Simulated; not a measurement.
The calculation used DFT PBE, scalar-relativistic, plane waves, PAW. All cells share a 420 eV cutoff and Γ-centred k meshes spaced about 0.3 Å⁻¹ or finer (0.25 for metals, 2π included). No spin polarisation.

All energies are static (0 K, no zero-point motion).

Two forms of Tl2SbBr2Cl were relaxed alike.

A.

```cif
data_structure
_symmetry_space_group_name_H-M 'Pmm2'
_symmetry_Int_Tables_number 25
_cell_length_a 5.1372
_cell_length_b 11.4396
_cell_length_c 4.1146
_cell_angle_alpha 90.000
_cell_angle_beta 90.000
_cell_angle_gamma 90.000
_cell_volume 241.80
loop_
_atom_site_label
_atom_site_type_symbol
_atom_site_symmetry_multiplicity
_atom_site_Wyckoff_symbol
_atom_site_fract_x
_atom_site_fract_y
_atom_site_fract_z
_atom_site_occupancy
Tl1 Tl 1 b 0.00000 0.50000 0.11015 1
Tl2 Tl 1 c 0.50000 0.00000 0.36014 1
Sb1 Sb 1 d 0.50000 0.50000 0.61169 1
Br1 Br 2 h 0.50000 0.30511 0.20481 1
Cl1 Cl 1 a 0.00000 0.00000 0.82102 1
```

B.

```cif
data_structure
_symmetry_space_group_name_H-M 'R-3m:H'
_symmetry_Int_Tables_number 166
_cell_length_a 4.1036
_cell_length_b 4.1036
_cell_length_c 43.1133
_cell_angle_alpha 90.000
_cell_angle_beta 90.000
_cell_angle_gamma 120.000
_cell_volume 628.74
loop_
_atom_site_label
_atom_site_type_symbol
_atom_site_symmetry_multiplicity
_atom_site_Wyckoff_symbol
_atom_site_fract_x
_atom_site_fract_y
_atom_site_fract_z
_atom_site_occupancy
Tl1 Tl 6 c 0.33333 0.66667 0.95046 1
Sb1 Sb 3 b 0.66667 0.33333 0.83333 1
Br1 Br 6 c 0.66667 0.33333 0.76865 1
Cl1 Cl 3 a 0.00000 0.00000 0.00000 1
```

**Question.** Which would you expect to be lower, and how large is the difference?

**Answer.** B is lower, by 65 meV/atom. A has space group Pmm2 (No. 25), 40.3 Å³/atom and no gap on its mesh; B has space group R-3m (No. 166), 34.9 Å³/atom and no gap. The shortest distance is 2.79 Å (Sb–Br) in A and 2.79 Å (Sb–Br) in B. The denser one is the lower, and pressure would at first widen the difference. In A, Tl on its first site has 4 Sb at 3.29 Å, 4 Br at 3.42 Å and 2 Tl at 4.11 Å; Sb has 2 Br at 2.79 Å, 4 Tl at 3.29 Å and 2 Br at 3.31 Å; Br is surrounded by 1 Sb at 2.79 Å, 1 Sb at 3.31 Å and 3 Tl at 3.42–3.55 Å; Cl has 2 Tl at 3.19 Å and 2 Tl at 3.39 Å; 1 more site not described. In B, around Tl lie 3 Cl at 3.19 Å and 3 Br at 3.27 Å; around Sb lie 2 Br at 2.79 Å; Br is surrounded by 1 Sb at 2.79 Å and 3 Tl at 3.27 Å; Cl is surrounded by 6 Tl at 3.19 Å. Both come from trial cells of a structure search.

Spin–orbit coupling, which can matter for Sb and Tl, is left out. Cells relaxed within their symmetry can be saddle points.

Timing: of two of the runs behind this (PBE cell relaxation; inputs of 6 atoms), the shorter needed 12 min of wall time and the longer 26 min, on one thread of Arm Neoverse N1. Launch command: `dft run input.yaml --threads 1 --pin off --max-ram 2560MiB --backend cpu --events-out ev --progress --plain --runs-dir out`. The hosts were shared, so the times are rough. The program was a development build.
